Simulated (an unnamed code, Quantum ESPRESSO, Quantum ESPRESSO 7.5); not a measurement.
## Band line-up of the BeTe/Ge(110) superlattice, 5 + 5 layers, a = 5.596 Å

How do the band edges meet in the BeTe/Ge(110) superlattice, 5 + 5 layers, a = 5.596 Å?

Main program and level: Quantum ESPRESSO 7.5; plane-wave DFT, LDA, GBRV ultrasoft pseudopotentials (cross-check by the unnamed code with PAW datasets).

## 1. The structure

The cell holds 20 atoms: 5 Be, 5 Te and 10 Ge. Cell: a = 5.596 Å, b = 3.957 Å, c = 19.785 Å, α = 90.0°, β = 90.0°, γ = 90.0°. Regions: BeTe, 10 atoms (5 Be and 5 Te); Ge, 10 atoms (10 Ge). The structure's axis is c.

## 2. The superlattice in the unnamed code, atoms held

The atoms stay on the ideal cubic sites, so that each half of the superlattice is the very crystal whose bulk edges are computed below.

Input file input.yaml:

```yaml
crystal:
  lattice:
    - [5.596, 0.0, 0.0]
    - [0.0, 3.9569695475, 0.0]
    - [0.0, 0.0, 19.7848477376]
  atoms:
    - { symbol: Be, position: [0.0, 0.0, 0.0] }
    - { symbol: Te, position: [0.25, 0.5, 0.0] }
    - { symbol: Be, position: [0.5, 0.5, 0.1] }
    - { symbol: Te, position: [0.75, 0.0, 0.1] }
    - { symbol: Be, position: [0.0, 0.0, 0.2] }
    - { symbol: Te, position: [0.25, 0.5, 0.2] }
    - { symbol: Be, position: [0.5, 0.5, 0.3] }
    - { symbol: Te, position: [0.75, 0.0, 0.3] }
    - { symbol: Be, position: [0.0, 0.0, 0.4] }
    - { symbol: Te, position: [0.25, 0.5, 0.4] }
    - { symbol: Ge, position: [0.5, 0.5, 0.5] }
    - { symbol: Ge, position: [0.75, 0.0, 0.5] }
    - { symbol: Ge, position: [0.0, 0.0, 0.6] }
    - { symbol: Ge, position: [0.25, 0.5, 0.6] }
    - { symbol: Ge, position: [0.5, 0.5, 0.7] }
    - { symbol: Ge, position: [0.75, 0.0, 0.7] }
    - { symbol: Ge, position: [0.0, 0.0, 0.8] }
    - { symbol: Ge, position: [0.25, 0.5, 0.8] }
    - { symbol: Ge, position: [0.5, 0.5, 0.9] }
    - { symbol: Ge, position: [0.75, 0.0, 0.9] }
kpoints:
  mp_grid: { grid: [6, 8, 1] }
hamiltonian:
  xc: lda
scf:
  occupations: { method: fermi_dirac, width: 0.02 }
  convergence: { dr2_threshold: 1.0e-08 }
output:
  eigenvalues: true
  write_potential: true
  write_density: true
  volumetric_format: npy
checkpoint:
  write: relax.run
  compress: false
  write_wavefunctions: false
```

The run is started by

```console
> dft run input.yaml --threads 4 --pin off --max-ram 8192MiB --backend cpu --events-out ev --progress --plain --runs-dir out
```

Numbers of over 12 decimals in the logs are rounded to 6 here.

The log of the run:

```text
Engine: dft, aarch64-unknown-linux-gnu
Pseudopotentials: kind: paw
Pseudopotential: Be, paw, valence charge 2, recommended cutoff 420 eV (normal), Be.paw
Pseudopotential: Te, paw, valence charge 16, recommended cutoff 420 eV (normal), Te.paw
Pseudopotential: Ge, paw, valence charge 14, recommended cutoff 420 eV (normal), Ge.paw
Functional definition: SPW92
  exchange = slater_x
  correlation = pw_c
Crystal: 20 atoms, lattice volume = 438.100 Å³
Basis set: ecut = 420 eV, 8581 PW (Γ)
Bands: 138, of which v1, the nominal top of the filled ones, is band 115 counted from 1 (114 counted from 0)
Symmetry: 4 space group operations
Space group: Pmm2 (ITA 25), of the structure as read, at distance tolerance 7.6e-5 Å
k-points: 20 of 48 (time reversal used)
Non-local potential: Be, projectors of the file, l = 0: 2, l = 1: 2, l = 2: 1
Non-local potential: Te, projectors of the file, l = 0: 2, l = 1: 2, l = 2: 2, l = 3: 2
Non-local potential: Ge, projectors of the file, l = 0: 2, l = 1: 2, l = 2: 3, l = 3: 1
PAW form: soft (Blöchl's): semilocal exchange-correlation on the pseudo side does not see the compensation charge
PAW frozen core: Be, regenerated for the run's functional, and the local potential with it (the file was generated under x = pbe(κ = 0.804, μ = 0.219515), c = pbe(β = 0.066725))
PAW frozen core: Te, regenerated for the run's functional, and the local potential with it (the file was generated under x = pbe(κ = 0.804, μ = 0.219515), c = pbe(β = 0.066725))
PAW frozen core: Ge, regenerated for the run's functional, and the local potential with it (the file was generated under x = pbe(κ = 0.804, μ = 0.219515), c = pbe(β = 0.066725))
PAW one-centre angular grid: Be, 110 points (default); XC on 64 Gauss nodes
PAW one-centre angular grid: Te, 590 points (default); XC on 64 Gauss nodes
PAW one-centre angular grid: Ge, 590 points (default); XC on 64 Gauss nodes
Initial density: superposition of atomic densities (neutral atoms: chi_scale 0, normalization atom), corrected by the library's trained network
Initial wavefunctions: pseudopotential atomic-orbital guess
Functional: x = slater, c = lda
SCF iter   1: F=—  HF=-76736.082755 eV  |F-HF|=—  |Δ(HF+E_count)|=         —  Δρ=5.09e-3  dr2=8.18e-2  ethr=1.77e-3  ⟨swp⟩=8.2  Hψ=11215  notcnv=0  defer=60
preconditioner: auto → Resta (q_TF=auto, 2.450 Å⁻¹)  ε∞=4.2  [insulator: Δε(μ)=0.475 eV  Ē_g=8.868 eV  σ=0.020 eV  W_gap=1.00  n_scr=112 (ndim 8)  ℏωp=15.9 eV  f_vac=0.027  D(μ)=0.00/eV (n_scr^D=0)  ε∞_Penn≈4.2]
SCF iter   2: F=—  HF=-76736.062678 eV  |F-HF|=—  |Δ(HF+E_count)|=   2.01e-2  Δρ=2.49e-3  dr2=1.83e-2  ethr=3.55e-5  ⟨swp⟩=2.5  Hψ=5130  notcnv=0  defer=330
SCF iter   3: F=—  HF=-76736.059172 eV  |F-HF|=—  |Δ(HF+E_count)|=   3.51e-3  Δρ=8.38e-4  dr2=5.33e-3  ethr=7.98e-6  ⟨swp⟩=2.0  Hψ=3093  notcnv=0  defer=330
SCF iter   4: F=—  HF=-76736.058640 eV  |F-HF|=—  |Δ(HF+E_count)|=   5.32e-4  Δρ=2.13e-4  dr2=1.63e-4  ethr=2.32e-6  ⟨swp⟩=2.0  Hψ=2889  notcnv=0  defer=330
SCF iter   5: F=—  HF=-76736.058648 eV  |F-HF|=—  |Δ(HF+E_count)|=   8.40e-6  Δρ=7.43e-5  dr2=3.07e-5  ethr=7.07e-8  ⟨swp⟩=2.0  Hψ=4230  notcnv=0  defer=330
SCF iter   6: F=—  HF=-76736.058649 eV  |F-HF|=—  |Δ(HF+E_count)|=   5.54e-7  Δρ=2.31e-5  dr2=5.54e-6  ethr=1.33e-8  ⟨swp⟩=2.0  Hψ=4230  notcnv=0  defer=330
SCF iter   7: F=—  HF=-76736.058693 eV  |F-HF|=—  |Δ(HF+E_count)|=   4.39e-5  Δρ=7.33e-6  dr2=4.85e-7  ethr=2.41e-9  ⟨swp⟩=2.0  Hψ=3558  notcnv=0  defer=330
SCF iter   8: F=—  HF=-76736.058693 eV  |F-HF|=—  |Δ(HF+E_count)|=   7.58e-8  Δρ=2.43e-6  dr2=6.19e-8  ethr=2.11e-10  ⟨swp⟩=2.0  Hψ=4530  notcnv=0  defer=330
SCF iter   9: F=-76736.058693 eV  HF=-76736.058693 eV  |F-HF|=1.24e-8  |Δ(HF+E_count)|=  6.69e-10  Δρ=1.02e-6  dr2=4.87e-9  ethr=4.35e-12  ⟨swp⟩=9.9  Hψ=11256  notcnv=0
SCF 1 converged in 9 iterations: F = -76736.058693 eV  dr2 = 4.87e-9
  greatest PAW one-centre occupation: 0.999 electrons in one spin orbital (limit 2), on the Te atom at site 1 (counted from 0), in its partial waves of l = 2
SCF converged after 9 iterations
Free energy (F): -76736.058693 eV
Harris-Foulkes:  -76736.058693 eV  (|F-HF|=1.24e-8)
Internal energy: -76736.058693 eV  (E = F + TS)
E sigma→0 (E₀):  -76736.058693 eV
Entropy (-TS):   -0.000000 eV (-0.000 meV/atom)
Fermi energy:    8.810071 eV
--- Per-component energies (eV) ---
  E_band       = -2844.374814
  E_kinetic    = 2134.822772
  E_local      = -40276.063612  (includes V_loc(G=0)·N_el)
  E_nonlocal   = 2721.675485
  E_hartree    = 19479.109976
  E_xc         = -1471.214940
  E_vxc        = -1282.677668  (∫ρ·V_xc dr)
  E_paw        = -42244.585952  (= ΣΔE_a)
  E_vpaw       = -5100.351497  (= ΣTr[D̂ρ^β])
  E_aug_tail   = 0.002074  (compensation charges beyond the density's cutoff)
  E_ewald      = -17102.432499
  E_core_change = 22.628004  (= ΣΔE_core)
  E_smearing   = -0.000000  (= −TS)
  E_closure    = 0.000000  (closes the sum)
  Σ components = -76736.058693   (vs F -76736.058693, Δ=0.00e0)
--- Band table (eV; the first three rows and the last of 20) ---
  k-point 0: bands = [... 111 lower, 8.1359, 8.2532, 8.5675, 8.5703, 9.1731, 9.3643, 9.6425, 9.6593, ... 19 higher]
  k-point 1: bands = [... 111 lower, 7.2694, 7.2900, 8.0213, 8.4936, 9.3508, 10.0695, 10.4797, 10.4902, ... 19 higher]
  k-point 2: bands = [... 111 lower, 6.6189, 6.6596, 7.2187, 8.1966, 9.5220, 9.7483, 9.8584, 10.0513, ... 19 higher]
  k-point 19: bands = [... 111 lower, 6.6109, 6.8995, 7.1941, 7.6466, 9.0522, 9.8563, 10.5864, 11.0795, ... 19 higher]
```

Run time: 40 s. Hardware: 4 threads of Arm Neoverse V2, shared host; peak memory 1.9 GiB.

Read from the output:

```
free energy         : -76736.0587 eV
Fermi energy        : 8.810 eV
gap by band count   : 0.4791 eV
symmetry operations : 4
```

## 3. SCF with pw.x of bulk BeTe

Each bulk is run alone at the common lattice constant, to place its band edges against its own mean potential.

Level of this step: plane-wave DFT, LDA, GBRV ultrasoft pseudopotentials (Quantum ESPRESSO 7.5).

System of this step: BeTe, zinc blende at a = 5.596 Å. It takes space group F-43m (No. 216, cubic). Conventional cell: a = 5.596 Å, b = 5.596 Å, c = 5.596 Å, α = 90.00°, β = 90.00°, γ = 90.00°. Be has 4 Te at 2.42 Å nearest. Nearest to Te lie 4 Be at 2.42 Å. Farther neighbours and most contacts between anions are not listed.

Input file a.in:

```
&control
  prefix = 'a'
  outdir = './out'
  pseudo_dir = './pseudo'
  calculation = 'scf'
  tprnfor = .true.
/
&system
  ibrav = 0
  nat = 4
  ntyp = 2
  ecutwfc = 40
  ecutrho = 200
  occupations = 'smearing'
  smearing = 'fd'
  degauss = 0.002
/
&electrons
  conv_thr = 1e-07
  mixing_beta = 0.5
  electron_maxstep = 120
/
ATOMIC_SPECIES
  Be  9.0122  be_lda_v1.4.uspp.F.UPF
  Te  127.6000  te_lda_v1.uspp.F.UPF
CELL_PARAMETERS angstrom
  5.59600000000000 0.00000000000000 0.00000000000000
  0.00000000000000 3.95696954751992 0.00000000000000
  0.00000000000000 0.00000000000000 3.95696954751992
ATOMIC_POSITIONS crystal
  Be  0.000000000000 0.000000000000 0.000000000000
  Te  0.250000000000 0.500000000000 0.000000000000
  Be  0.500000000000 0.500000000000 0.500000000000
  Te  0.750000000000 0.000000000000 0.500000000000
K_POINTS automatic
  6 8 8 0 0 0
```

The run is started by

```console
> OMP_NUM_THREADS=1 mpirun -n 4 pw.x -nk 4 -in a.in > a.out
```

The log of the run:

```text
Program PWSCF v.7.5 starts
[citation notice left out]

     Parallel version (MPI & OpenMP), running on       4 processor cores
     Number of MPI processes:                 4
     Threads/MPI process:                     1

     MPI processes distributed on     1 nodes
[...]
Current dimensions of program PWSCF are:
     Max number of different atomic species (ntypx) = 10
     Max number of k-points (npk) =  40000
     Max angular momentum in pseudopotentials (lmaxx) =  4
     Found identity + ( -0.5000 -0.5000 -0.5000) symmetry
     This is a supercell, fractional translations are disabled
     Message from routine setup:
     using ibrav=0 with symmetry is DISCOURAGED, use correct ibrav instead

     K-points division:     npool     =       4
     Subspace diagonalization in iterative solution of the eigenvalue problem:
     a serial algorithm will be used

     G-vector sticks info
     --------------------
     sticks:   dense  smooth     PW     G-vecs:    dense   smooth      PW
     Sum        1259    1005    311                28315    20215    3411

     Using Slab Decomposition

     bravais-lattice index     =            0
     lattice parameter (alat)  =      10.5749  a.u.
     unit-cell volume          =     591.2889 (a.u.)^3
     number of atoms/cell      =            4
     number of atomic types    =            2
     number of electrons       =        20.00
     number of Kohn-Sham states=           14
     kinetic-energy cutoff     =      40.0000  Ry
     charge density cutoff     =     200.0000  Ry
     scf convergence threshold =      1.0E-07
     mixing beta               =       0.5000
     number of iterations used =            8  plain     mixing
     Exchange-correlation= SLA  PZ   NOGX NOGC
                           (   1   1   0   0   0   0   0)

     celldm(1)=  10.574907  celldm(2)=   0.000000  celldm(3)=   0.000000
     celldm(4)=   0.000000  celldm(5)=   0.000000  celldm(6)=   0.000000

     crystal axes: (cart. coord. in units of alat)
               a(1) = (   1.000000   0.000000   0.000000 )
               a(2) = (   0.000000   0.707107   0.000000 )
               a(3) = (   0.000000   0.000000   0.707107 )

     reciprocal axes: (cart. coord. in units 2 pi/alat)
               b(1) = (  1.000000  0.000000  0.000000 )
               b(2) = (  0.000000  1.414214  0.000000 )
               b(3) = (  0.000000  0.000000  1.414214 )

     PseudoPot. # 1 for Be read from file:
     ./pseudo/be_lda_v1.4.uspp.F.UPF
     Pseudo is Ultrasoft, Zval =  4.0
     Generated by new atomic code, or converted to UPF format
     Using radial grid of  769 points,  6 beta functions with:
                l(1) =   0
                l(2) =   0
                l(3) =   0
                l(4) =   1
                l(5) =   1
                l(6) =   2
     Q(r) pseudized with 10 coefficients,  rinner =    1.000   1.000   1.000
                                                       1.000   1.000

     PseudoPot. # 2 for Te read from file:
     ./pseudo/te_lda_v1.uspp.F.UPF
     Pseudo is Ultrasoft + core correction, Zval =  6.0
     Generated by new atomic code, or converted to UPF format
     Using radial grid of  891 points,  5 beta functions with:
                l(1) =   0
                l(2) =   0
                l(3) =   1
                l(4) =   1
                l(5) =   2
     Q(r) pseudized with  6 coefficients,  rinner =    1.800   1.800   1.800
                                                       1.800   1.800

     atomic species   valence    mass     pseudopotential
     Be                4.00     9.01220     Be( 1.00)
     Te                6.00   127.60000     Te( 1.00)

      8 Sym. Ops. (no inversion) found

   Cartesian axes

     site n.     atom                  positions (alat units)
         1        Be     tau(   1) = (   0.0000000   0.0000000   0.0000000  )
         2        Te     tau(   2) = (   0.2500000   0.3535534   0.0000000  )
         3        Be     tau(   3) = (   0.5000000   0.3535534   0.3535534  )
         4        Te     tau(   4) = (   0.7500000   0.0000000   0.3535534  )

     number of k points=    60  Fermi-Dirac smearing, width (Ry)=  0.0020
                       cart. coord. in units 2pi/alat
        k(    1) = (   0.0000000   0.0000000   0.0000000), wk =   0.0052083
        k(    2) = (   0.0000000   0.0000000   0.1767767), wk =   0.0208333
        k(    3) = (   0.0000000   0.0000000   0.3535534), wk =   0.0208333
        k(    4) = (   0.0000000   0.0000000   0.5303301), wk =   0.0208333
        k(    5) = (   0.0000000   0.0000000  -0.7071068), wk =   0.0104167
        k(    6) = (   0.0000000   0.1767767   0.1767767), wk =   0.0208333
        k(    7) = (   0.0000000   0.1767767   0.3535534), wk =   0.0416667
        k(    8) = (   0.0000000   0.1767767   0.5303301), wk =   0.0416667
        k(    9) = (   0.0000000   0.1767767  -0.7071068), wk =   0.0208333
        k(   10) = (   0.0000000   0.3535534   0.3535534), wk =   0.0208333
[...]
k(   60) = (  -0.5000000  -0.7071068  -0.7071068), wk =   0.0052083

     Dense  grid:    28315 G-vectors     FFT dimensions: (  48,  36,  36)

     Smooth grid:    20215 G-vectors     FFT dimensions: (  45,  32,  32)

     Initial potential from superposition of free atoms

     starting charge      19.9993, renormalised to      20.0000
     Starting wfcs are   18 randomized atomic wfcs

     Self-consistent Calculation

     iteration #  1     ecut=    40.00 Ry     beta= 0.50
     Davidson diagonalization with overlap
     ethr =  1.00E-02,  avg # of iterations =  2.8

     Threshold (ethr) on eigenvalues was too large:
     Diagonalizing with lowered threshold

     Davidson diagonalization with overlap
     ethr =  3.27E-04,  avg # of iterations =  2.9

     total energy              =    -109.17270618 Ry
     estimated scf accuracy    <       0.06999038 Ry

     iteration #  2     ecut=    40.00 Ry     beta= 0.50
[...]
total energy              =    -109.17411064 Ry
     estimated scf accuracy    <       0.00831502 Ry

     iteration #  3     ecut=    40.00 Ry     beta= 0.50
[...]
total energy              =    -109.17524909 Ry
     estimated scf accuracy    <       0.00045469 Ry

     iteration #  4     ecut=    40.00 Ry     beta= 0.50
[...]
c_bands:  1 eigenvalues not converged
[...]
total energy              =    -109.17533978 Ry
     estimated scf accuracy    <       0.00003819 Ry

     iteration #  5     ecut=    40.00 Ry     beta= 0.50
[...]
total energy              =    -109.17534555 Ry
     estimated scf accuracy    <       0.00006201 Ry

     iteration #  6     ecut=    40.00 Ry     beta= 0.50
[...]
total energy              =    -109.17535403 Ry
     estimated scf accuracy    <       0.00000084 Ry

     iteration #  7     ecut=    40.00 Ry     beta= 0.50
[...]
End of self-consistent calculation

          k = 0.0000 0.0000 0.0000 (  2509 PWs)   bands (ev):

   -93.2219 -93.2217  -7.0736  -5.2120   0.2304   2.7010   2.7010   5.3887
     5.3887   5.3887   7.1793   7.9638   8.9776   8.9776

          k = 0.0000 0.0000 0.1768 (  2525 PWs)   bands (ev):

   -93.2219 -93.2219  -6.9730  -5.2048   0.3346   2.1721   2.8081   4.5146
     4.9813   5.3279   7.5444   8.6598   9.0589   9.0980

          k = 0.0000 0.0000 0.3536 (  2535 PWs)   bands (ev):

   -93.2220 -93.2219  -6.6846  -5.2322   0.5974   1.3983   3.0614   3.1182
     4.0751   5.1142   7.9738   9.3160   9.4650   9.8980

          k = 0.0000 0.0000 0.5303 (  2543 PWs)   bands (ev):

   -93.2220 -93.2220  -6.2553  -5.4075   0.6817   1.4462   1.8015   3.0661
     3.5939   4.7094   8.5110   9.4551  10.0927  10.6444

          k = 0.0000 0.0000-0.7071 (  2528 PWs)   bands (ev):

   -93.2219 -93.2219  -5.7815  -5.7815   0.9674   0.9674   2.1487   2.1487
     4.1622   4.1622   9.1058   9.1058  10.9885  10.9885

          k = 0.0000 0.1768 0.1768 (  2541 PWs)   bands (ev):

   -93.2221 -93.2219  -6.8735  -5.1934   0.4344   2.1983   2.3577   4.2784
     4.7082   4.7083   8.2874   8.5669   8.9712   9.9796

[...]
the Fermi energy is     6.6176 ev

!    total energy              =    -109.17535475 Ry
     estimated scf accuracy    <       0.00000004 Ry
     smearing contrib. (-TS)   =      -0.00000000 Ry
     internal energy E=F+TS    =    -109.17535475 Ry

     The total energy is F=E-TS. E is the sum of the following terms:
     one-electron contribution =     -33.30354251 Ry
     hartree contribution      =      14.99557919 Ry
     xc contribution           =     -38.49705017 Ry
     ewald contribution        =     -52.37034126 Ry

     convergence has been achieved in   7 iterations

     Forces acting on atoms (cartesian axes, Ry/au):

     atom    1 type  1   force =     0.00000000    0.00000000    0.00000000
     atom    2 type  2   force =    -0.00000245    0.00000000    0.00000000
     atom    3 type  1   force =     0.00000000    0.00000000    0.00000000
     atom    4 type  2   force =     0.00000245    0.00000000    0.00000000

     Total force =     0.000003     Total SCF correction =     0.000016
     SCF correction compared to forces is large: reduce conv_thr to get better values

[...]
=------------------------------------------------------------------------------=
   JOB DONE.
=------------------------------------------------------------------------------=
```

Numbers from this step:

* free energy: -1485.4064 eV
* Fermi energy: 6.618 eV

The run needed 7 iterations to bring the estimated error under 1e-07 Ry.

(Part 1 of 7 ends here.)

[Logs are printed without paths, hosts, clocks, repeated set-up lines and the standing remarks that a program may print on its own settings, such as how far it seeks lower states.]

[Hosts, paths, dates, database ids (printed as entryN), source tags and the programs' standing remarks are cut or masked in the printed files.]

[Maps of the electrostatic potential energy from the unnamed code leave out the sawtooth potential of an applied field or a dipole correction, so their vacuum need not be flat; planar profiles and work functions include it.]
